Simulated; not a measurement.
```xyz
2
Lattice="0.0000 2.6253 2.6253 2.6253 0.0000 2.6253 2.6253 2.6253 0.0000" Properties=species:S:1:pos:R:3 pbc="T T T"
Cu    0.0000    0.0000    0.0000
Cl    1.3126    1.3126    1.3126
```

PBE, hard PAW set made for 700 eV, wave cutoff 700 eV, 4×4×4 mesh, fixed fractional positions. The pressure is 6.3 GPa and the gap on the mesh 0.72 eV.

(1) The cell is scaled evenly to 1.128 times its volume. What pressure and gap follow, and what mean bulk modulus do the two pressures imply?

Answers

(1) -0.9 GPa, gap 0.48 eV; B = −ΔP/Δln V ≈ 60 GPa over this range.

The cell is a model at fixed atoms and needn't be the relaxed known crystal. The mesh is coarse, so these values aren't converged.
